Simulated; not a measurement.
An input:

```yaml
crystal:
  lattice:
    - [2.5255152776, 0.0, 0.0]
    - [-1.2627576388, 2.187160388, 0.0]
    - [0.0, 0.0, 3.9937266153]
  atoms:
    - { symbol: Fe, position: [0.3333333333, 0.6666666667, 0.25] }
    - { symbol: Fe, position: [0.6666666667, 0.3333333333, 0.75] }
hamiltonian:
  xc: pbe
  pseudopotentials:
    kind: paw
    paw:
      Fe: "pseudopotentials/Fe.paw"
basis:
  ecutwfc: 420
  fft_grid_basis: typed
kpoints:
  mp_grid: { grid: [24, 24, 13], shift: [0, 0, 0] }
magnetization:
  spin_polarized: false
scf:
  occupations: { method: fermi_dirac, width: 0.1 }
output:
  stress: true
```

Output

```
Engine: dft, x86_64-unknown-linux-gnu
Pseudopotentials: kind: paw
Pseudopotential: Fe, paw, valence charge 16, recommended cutoff 420 eV (normal) 
Functional definition: PBE
  parameter kappa = 0.804
  parameter beta = 0.06672455060314922
  exchange = pbe_x(kappa = kappa, mu = beta*pi^2/3)
  correlation = pbe_c(beta = beta)
Crystal: 2 atoms, lattice volume = 22.060 Å³
Basis set: ecut = 420 eV, 439 PW (Γ)
Bands: 20, of which v1, the nominal top of the filled ones, is band 16 counted from 1 (15 counted from 0)
Symmetry: 24 space group operations
Space group: P63/mmc (ITA 194), of the structure as read, at distance tolerance 2.8e-5 Å
k-points: 427 of 7488
Non-local potential: Fe, projectors of the file, l = 0: 3, l = 1: 2, l = 2: 3, l = 3: 1
PAW form: soft (Blöchl's): semilocal exchange-correlation on the pseudo side does not see the compensation charge
PAW one-centre angular grid: Fe, 590 points (default); XC on 64 Gauss nodes
Initial density: superposition of atomic densities (neutral atoms: chi_scale 0, normalization atom), corrected by the library's trained network
Initial wavefunctions: pseudopotential atomic-orbital guess
Functional: x = pbe(κ = 0.804, μ = 0.2195149727645171), c = pbe(β = 0.06672455060314922)
SCF iter   1: F=—  HF=-8960.753580 eV  |F-HF|=—  |Δ(HF+E_count)|=         —  Δρ=3.78e-3  dr2=6.98e-4  ethr=1.77e-3  ⟨swp⟩=4.8  Hψ=69057  notcnv=0  defer=219
automatic band count: the SCF goes on with 24 bands, as 20 were too few: the levels above may hold too much charge
SCF iter   2: F=—  HF=-8960.754450 eV  |F-HF|=—  |Δ(HF+E_count)|=   8.70e-4  Δρ=2.28e-3  dr2=2.90e-4  ethr=2.18e-6  ⟨swp⟩=2.1  Hψ=18391  notcnv=0  defer=261
SCF iter   3: F=—  HF=-8960.754740 eV  |F-HF|=—  |Δ(HF+E_count)|=   2.90e-4  Δρ=3.22e-4  dr2=1.21e-5  ethr=9.05e-7  ⟨swp⟩=2.0  Hψ=13186  notcnv=0  defer=261
SCF iter   4: F=—  HF=-8960.754733 eV  |F-HF|=—  |Δ(HF+E_count)|=   7.12e-6  Δρ=6.03e-5  dr2=3.22e-7  ethr=3.78e-8  ⟨swp⟩=2.5  Hψ=17222  notcnv=0  defer=261
iter 5 did not close the SCF: its close was put off for the readings that it lacked (scf_convergence_deferred on its scf_iter line)
SCF iter   5: F=-8960.754733 eV  HF=-8960.754733 eV  |F-HF|=8.73e-10  |Δ(HF+E_count)|=   1.44e-8  Δρ=1.31e-5  dr2=8.49e-9  ethr=1.01e-9  ⟨swp⟩=1.1  Hψ=10038  notcnv=0  defer=261
SCF iter   6: F=-8960.754733 eV  HF=-8960.754733 eV  |F-HF|=1.82e-11  |Δ(HF+E_count)|=  4.95e-10  Δρ=1.08e-6  dr2=9.67e-11  ethr=2.65e-11  ⟨swp⟩=1.7  Hψ=30598  notcnv=0
SCF 1 converged in 6 iterations: F = -8960.754733 eV  dr2 = 9.67e-11
SCF converged after 6 iterations
Free energy (F): -8960.754733 eV
Harris-Foulkes:  -8960.754733 eV  (|F-HF|=1.82e-11)
Internal energy: -8960.658053 eV  (E = F + TS)
E sigma→0 (E₀):  -8960.706393 eV
Entropy (-TS):   -0.096680 eV (-48.340 meV/atom)
Fermi energy:    19.167432 eV
--- Per-component energies (eV) ---
  E_band       = -409.216926
  E_kinetic    = 704.650798
  E_local      = -4047.474781  (includes V_loc(G=0)·N_el)
  E_nonlocal   = 428.066708
  E_hartree    = 1700.505958
  E_xc         = -237.103537
  E_vxc        = -305.430755  (∫ρ·V_xc dr)
  E_paw        = -2727.179322  (= ΣΔE_a)
  E_vpaw       = -590.042897  (= ΣTr[D̂ρ^β])
  E_aug_tail   = 0.001538  (compensation charges beyond the density's cutoff)
  E_ewald      = -4782.125414
  E_smearing   = -0.096680  (= −TS)
  E_closure    = 0.000000  (closes the sum)
  Σ components = -8960.754733   (vs F -8960.754733, Δ=0.00e0)
--- Stress (GPa, compression-positive) ---
      -18.378764       0.000000       0.000000
        0.000000     -18.378764      -0.000000
        0.000000      -0.000000     -18.960325
  P = ⅓ Tr σ = -18.5726 GPa (-185.726 kbar)
```

The PBE equation of state behind this (2 atoms in its input) needed 21 s of wall time on one thread (processor not recorded). The program was a development build.
